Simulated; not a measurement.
This Ca2ZrN3 structure is the end of a relaxation. The cell was found from a structure generator's guess, not taken from experiment.

The calculation used DFT PBE, scalar-relativistic, plane waves, PAW. Cutoff 420 eV, Γ-centred mesh, Gaussian smearing, no spin polarisation.

```xyz
6
Lattice="3.2218 -1.7200 0.0000 3.2218 1.7200 0.0000 -0.8788 0.0000 8.8468" Properties=species:S:1:pos:R:3 pbc="T T T"
Ca    0.7184    0.0000    5.7549
Ca    5.5237    0.0000    2.7394
Zr    3.5825    0.0000    0.0369
N     3.6212    0.0000    3.8259
N     1.4852    0.0000    0.7214
N     2.6076    0.0000    4.6152
```

The zero of energy is the elements' standard structures at the same level (N₂ as a molecule); no fitted shifts are applied.

Task: Find its symmetry and describe it.

Result: Cm (No. 8). Conventional cell: a = 6.444 Å, b = 3.440 Å, c = 8.890 Å, β = 95.7°. Around Ca on its first site lie 1 N at 2.21 Å, 2 N at 2.46 Å, 2 N at 2.60 Å, 3 Ca at 3.43–3.44 Å, 1 N at 3.49 Å, 6 Ca at 3.65–3.82 Å, 3 Zr at 3.71–3.78 Å and 1 N at 3.82 Å; around Ca on its second site lie 1 N at 2.19 Å, 2 N at 2.42 Å, 2 N at 2.56 Å, 2 N at 2.77 Å, 1 N at 3.14 Å, 3 Zr at 3.33–3.45 Å, 3 Ca at 3.43–3.44 Å and 1 N at 3.47 Å; Zr is surrounded by 3 N at 2.17–2.21 Å, 3 Ca at 3.33–3.45 Å, 2 Zr at 3.44 Å, 4 Zr at 3.65 Å, 3 Ca at 3.71–3.78 Å and 1 N at 3.79 Å; N on its first site has 1 N at 1.28 Å, 1 Ca at 2.19 Å, 2 Ca at 2.42 Å and 2 Ca at 2.60 Å; 2 more sites not described.

Task: How far does it lie from the elements in energy?

Result: −0.70 eV/atom.

Task: Is it a metal?

Result: Yes, bands cross the Fermi level on the 12×12×4 mesh.

The last run used a 12×12×4 mesh (in the run's order of axes) for its 6-atom cell and Gaussian smearing of 0.10 eV. The end has P1 (No. 1) at a tolerance of 0.01 Å; the cell shown is made exact in the group found at 0.05 Å. This cell was reached by moving the atoms of another relaxed cell at random and relaxing again, last within the group found; it had no such test of its own. Another cell of Ca2ZrN3 relaxed alike, in P-3m1, lies 0.38 eV/atom lower, so this cell isn't the stable form at this level.

Wall-clock times with 6 to 12 atoms in the input, where recorded: PBE single point (2 runs), 18 to 33 s each; PBE cell relaxation (3 runs), 58 s to 7.5 min each. They ran on one thread of Intel Xeon Platinum 8488C (Sapphire Rapids). Launch command: `dft run input.yaml --threads 1 --pin off --max-ram 2560MiB --backend cpu --events-out ev --progress --plain --runs-dir out`. This isn't a like-for-like benchmark. The hosts were shared, and the program was a development build.
